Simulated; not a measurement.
Method: DFT PBE, scalar-relativistic, plane waves, PAW. All cells share a 420 eV cutoff and Γ-centred k meshes spaced about 0.3 Å⁻¹ or finer (0.25 for metals, 2π included). No spin polarisation.

These are static total energies at zero pressure.

Two relaxed structures of Bi2Se5:

A.

```yaml
crystal:
  lattice:
    - [4.08989, 0.00000, 0.00000]
    - [-2.04494, 3.54195, 0.00000]
    - [0.00000, 0.00000, 15.96771]
  atoms:
    - { symbol: Bi, position: [0.66667, 0.33333, 0.87522] }
    - { symbol: Bi, position: [0.33333, 0.66667, 0.12478] }
    - { symbol: Se, position: [0.33333, 0.66667, 0.77393] }
    - { symbol: Se, position: [0.00000, 0.00000, 0.43147] }
    - { symbol: Se, position: [0.00000, 0.00000, 0.56853] }
    - { symbol: Se, position: [0.66667, 0.33333, 0.22607] }
    - { symbol: Se, position: [0.00000, 0.00000, 0.00000] }
```

B.

```yaml
crystal:
  lattice:
    - [7.05611, -2.07601, 0.00000]
    - [7.05611, 2.07601, 0.00000]
    - [-1.64614, 0.00000, 6.98606]
  atoms:
    - { symbol: Bi, position: [0.63033, 0.63033, 0.84907] }
    - { symbol: Bi, position: [0.36967, 0.36967, 0.15093] }
    - { symbol: Se, position: [0.94501, 0.94501, 0.60225] }
    - { symbol: Se, position: [0.74147, 0.74147, 0.22516] }
    - { symbol: Se, position: [0.25853, 0.25853, 0.77484] }
    - { symbol: Se, position: [0.05499, 0.05499, 0.39775] }
    - { symbol: Se, position: [0.00000, 0.00000, 0.00000] }
```

Question: Which is lower in energy, and by how much?

Answer: A is lower, by 9 meV/atom. A has space group P-3m1 (No. 164), 33.0 Å³/atom and no gap on its mesh; B has space group C2/m (No. 12), 29.2 Å³/atom and no gap. Counting Se atoms around Bi (those within 1.25 times the shortest such distance or 1.15 times the sum of covalent radii, 1.27 where that leaves under three; a plus sign parts nearer from farther groups), A has Bi 6 and B has Bi 5+2. A and B both hold Se–Se pairs. In A, Bi is surrounded by 3 Se at 2.86 Å and 3 Se at 3.09 Å; Se on a site of symmetry 3m has 3 Bi at 2.86 Å; Se on a second site of symmetry 3m is surrounded by 1 Se at 2.19 Å; 1 more site not described. In B, Bi is surrounded by 3 Se at 2.79–2.88 Å, 2 Se at 3.13 Å and 2 Se at 3.49 Å; around Se on a site of symmetry m lie 1 Se at 2.37 Å and 1 Se at 2.78 Å; Se on a second site of symmetry m has 3 Bi at 2.79–2.88 Å; 1 more site not described. Both come from trial cells of a structure search.

For metals, differences of a few meV/atom aren't resolved. No dispersion correction is applied, so the spacing and binding between layers, chains or molecules are poorly described (P-3m1), and this can change margins and order among such cells. Spin–orbit coupling, which can matter for Bi, is left out. A has imaginary phonons (to 83i cm⁻¹), so it is a saddle point at this level. A kick in its own cell came back all the same. Other cells relaxed within their symmetry can be saddle points.

Wall time of the runs, where recorded: PBE cell relaxation (2 runs, 7 atoms), 85 s to 7.8 min each on 1 to 4 threads; PBE phonon run, 27 min on 3 threads. They ran on Intel Xeon at 2.5 GHz (Skylake/Cascade Lake). Launch command of the longest: `dft run input.yaml --threads 3 --pin off --max-ram 7680MiB --backend cpu --events-out ev --progress --plain --runs-dir out`. This isn't a like-for-like benchmark. The hosts were shared with other jobs. The program was a development build.
